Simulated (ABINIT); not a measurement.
Crystal: VAs.

```
V As
1.0
     3.06811    0.00000    0.00000
     0.00000    3.06811    0.00000
     0.00000    0.00000    3.06811
V As
1 1
Direct
  0.00000 0.00000 0.00000
  0.50000 0.50000 0.50000
```

The cell was built by a generator and needn't be a form met in nature.

* Program: ABINIT 10.8.3 (patched build)
* Task: relaxation of cell and atoms
* Functional: PBEsol
* Potentials or basis: unnamed-code PAW PBE default generated set, frozen core
* Cutoff: 419 eV
* k mesh: 7 × 7 × 7
* Occupations: fermi-dirac, width 0.05 eV
* Spin: collinear spin, ferromagnetic start
* Starting moments: [2.0, 0.0] μB
* Hubbard terms: V d U = 4.5 eV, J = 0.7 eV

At the start: pressure 13.8 GPa; volume 14.44 Å³/atom.

Task: Where does the relaxation end?

Result: Over 6 steps the energy falls by 96.2 meV/atom and the volume is 16.56 Å³/atom (+14.7 %); space group Pm-3m (No. 221, to 0.05 Å); moment 2.93 μB per cell.

The path:
```
step  energy change (eV)  largest force (eV/Å)  pressure (GPa)  volume (Å³)
   1              0.0000                0.0000           13.84        28.88
   2             -0.0956                0.0000           10.54        30.12
   3             -0.1564                0.0000           -5.21        35.23
   4             -0.1921                0.0000           -0.49        33.30
   5             -0.1923                0.0000            0.05        33.11
   6             -0.1923                0.0000            0.00        33.13
```

Final structure:
```
V As
1.0
     3.21164    0.00000    0.00000
     0.00000    3.21164    0.00000
     0.00000    0.00000    3.21164
V As
1 1
Direct
  0.00000 0.00000 0.00000
  0.50000 0.50000 0.50000
```

Caveat: Libxc's GGAs can fail where the two spin gradients oppose each other; the PAW data sets were made with another functional, which shifts forces and pressure a little; the U is typed as a test and isn't derived for this compound; the atomic spheres overlap.

Time and hardware: the PBEsol+U cell relaxation behind this (2 atoms in its input) took 6.4 min (wall time) on one thread of Intel Xeon 6975P-C (Granite Rapids). Command: `abinit run.abi > log 2>&1`. The host was shared with other jobs.
